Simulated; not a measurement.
**(110) slabs of zincblende InP: levels below vacuum by thickness and ending**

Calculated with an electronic-structure code (density functional theory, PAW, plane waves); no spin–orbit coupling unless a column names it. Both faces alike, 1×1 cell, over 10 Å of vacuum, atoms relaxed with PBEsol at the bulk lattice; levels by HSE06 on a 4×3×1 mesh. Either level can be a surface state, most often on bare faces.

```tsv
ending	thickness as cut (Å)	top filled level below vacuum (eV)	lowest empty level below vacuum (eV)	gap (eV)	PBEsol gap (eV)
bare	10.4	5.63	3.78	1.85	1.07
bare	18.7	5.61	3.91	1.70	0.89
bare	22.9	5.61	3.95	1.66	0.84
bare	31.2	5.61	4.00	1.60	0.77
```

Estimate the row for the slab of 14.5 Å, ending bare.

The run gave: ending bare; thickness as cut (Å) 14.5; top filled level below vacuum (eV) 5.61; lowest empty level below vacuum (eV) 3.85; gap (eV) 1.76; PBEsol gap (eV) 0.96.

Timing: 16 timed runs behind this (inputs of 2 to 32 atoms) took 0.8 s to 3.7 min of wall time each (median 13 s), on 7 to 8 threads of Arm Neoverse V2, plus one NVIDIA GB200 or GB300 GPU for 10 of the runs. The hosts were shared, so the times are rough. The program was a development build.
